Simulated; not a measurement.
# ZrRu, relaxation

The input file (plane waves):

```yaml
crystal:
  lattice:
    - [3.304431, 0.0, 0.0]
    - [0.0, 3.304431, 0.0]
    - [0.0, 0.0, 3.304431]
  atoms:
    - { symbol: Zr, position: [0.5, 0.5, 0.5] }
    - { symbol: Ru, position: [0.0, 0.0, 0.0] }
  symmetry: { tolerance: 0.0003 }
kpoints:
  mp_grid: { grid: [9, 9, 9], shift: [0, 0, 0] }
magnetization:
  noncollinear: true
  spin_orbit: true
scf:
  occupations: { method: fermi_dirac, width: 0.0721 }
  lower_state_search: "off"
hamiltonian:
  pseudopotentials: { kind: paw_fr }
  xc: lda
basis:
  ecutwfc: 420
  fft_grid_basis: typed
relax:
  max_steps: 80
  cell: { p_target: 0.0 }
output:
  forces: true
  stress: true
  eigenvalues: true
  bader: true
  populations: true
  elf: true
  write_potential: true
  volumetric_format: npy
  dos:
    e_range: [-12, 8]
    de: 0.05
    projected: { site_lists: { Ru: [Ru], Zr: [Zr] } }
    method: { smearing: { sigma: 0.1, scheme: gaussian } }
checkpoint:
  read: saved_state
```

The command:

```bash
dft run input.yaml --threads 2 --pin off --max-ram 3584MiB --backend cpu --events-out ev --progress --plain --runs-dir out
```

Origin of the cell: a known structure type with other elements, at an estimated volume, so it need not be a known compound.

The saved state is a converged single point of the same cell.

Steps («new basis» is an SCF on plane waves selected anew at the same cell):

| step | ΔF (meV/atom) | max force component (eV/Å) | P (GPa) | volume (Å³) | SCF iterations | step was |
| --- | --- | --- | --- | --- | --- | --- |
| 1 | 0.0 | 0.000 | -15.31 | 36.08 | 7 | accepted |
| 2 | -33.5 | 0.000 | 14.94 | 31.06 | 7 | accepted |
| 3 | -77.0 | 0.000 | -1.75 | 33.35 | 7 | accepted |
| 4 | -77.8 | 0.000 | -0.03 | 33.07 | 5 | accepted |
| 5 | -77.6 | 0.000 | -0.03 | 33.07 | 6 | new basis |

Step 1, with forces in eV/Å:

```xyz
2
Lattice="3.304 0.000 0.000 0.000 3.304 0.000 0.000 0.000 3.304" Properties=species:S:1:pos:R:3:forces:R:3 pbc="T T T" step=1
Zr    1.652    1.652    1.652    0.000    0.000    0.000
Ru    0.000    0.000    0.000    0.000    0.000    0.000
```

Step 2, with forces in eV/Å:

```xyz
2
Lattice="3.143 0.000 0.000 0.000 3.143 0.000 0.000 0.000 3.143" Properties=species:S:1:pos:R:3:forces:R:3 pbc="T T T" step=2
Zr    1.572    1.572    1.572    0.000    0.000    0.000
Ru    0.000    0.000    0.000    0.000    0.000    0.000
```

Step 3, with forces in eV/Å:

```xyz
2
Lattice="3.219 0.000 0.000 0.000 3.219 0.000 0.000 0.000 3.219" Properties=species:S:1:pos:R:3:forces:R:3 pbc="T T T" step=3
Zr    1.609    1.609    1.609    0.000    0.000    0.000
Ru    0.000    0.000    0.000    0.000    0.000    0.000
```

Step 5, with forces in eV/Å:

```xyz
2
Lattice="3.210 0.000 0.000 0.000 3.210 0.000 0.000 0.000 3.210" Properties=species:S:1:pos:R:3:forces:R:3 pbc="T T T" step=5
Zr    1.605    1.605    1.605    0.000    0.000    0.000
Ru    0.000    0.000    0.000    0.000    0.000    0.000
```

- Free energy lowered by: 77.6 meV/atom
- Volume change: -8.34 %
- Final pressure: -0.03 GPa
- Relaxation steps listed: 5
- Gap on the mesh: none (metal)

Caveats: no moments, though an odd count or open d shells may carry them; the relaxation held the start's symmetry, so the end may be a saddle point.

The run took 27 s on 2 threads of Arm Neoverse V2, with other jobs on the host, peak memory 0.5 GiB, from a saved density.
